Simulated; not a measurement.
# Trial structures and their relaxed properties

Method: DFT PBEsol, scalar-relativistic, plane waves, PAW. All cells share a 420 eV cutoff and Γ-centred k meshes spaced at most 0.3 Å⁻¹ (0.19 for metals, 2π included).

Each formula was placed on the sites of the named type and relaxed at zero pressure without lowering the symmetry. No run is spin-polarised. The smearing is 0.1 eV for metals and 0.01 to 0.02 eV otherwise. The zero of energy is the elements' standard structures at the same level; no fitted shifts are applied.

The k mesh leaves about 4 meV/atom of noise in metals. Spin–orbit coupling is left out.

| formula | started on type | final group | a or a / b (Å) | c (Å) | V (Å³/atom) | E over elements (eV/atom) | gap on mesh (eV) |
| --- | --- | --- | --- | --- | --- | --- | --- |
| Ba | simple cubic | Pm-3m | 3.81 | 3.81 | 55.4 | 0.29 | 0.00 |
| Hf | black phosphorus | Fmmm | ? | ? | ? | 0.25 | 0.00 |
| Ba | alpha-mercury | Fm-3m | ? | ? | ? | 0.02 | 0.00 |
| Ba | alpha-gallium | Fmmm | ? | ? | ? | 0.11 | 0.00 |
| Hf | trigonal selenium | Im-3m | 3.49 | 3.49 | 21.3 | 0.16 | 0.00 |
| Hf | alpha-boron | R-3m | ? | ? | ? | 1.25 | 0.00 |

(1) Cell and volume of Hf on the black phosphorus type?

(2) Cell and volume of Ba on the alpha-mercury type?

(3) Cell and volume of Ba on the alpha-gallium type?

(4) Cell and volume of Hf on the alpha-boron type?

Results:

(1) a / b = 3.14 / 5.26 Å, c = 10.62 Å, V = 22.0 Å³/atom

(2) a = 6.16 Å, c = 6.16 Å, V = 58.5 Å³/atom

(3) a / b = 4.34 / 7.09 Å, c = 15.00 Å, V = 57.7 Å³/atom

(4) a = 7.22 Å, c = 21.78 Å, V = 27.3 Å³/atom

Cost: 8 timed runs behind this needed 4.7 s to 11 min of wall time each (median 18 s), on 1 to 4 threads (processor not recorded). The program was a development build.
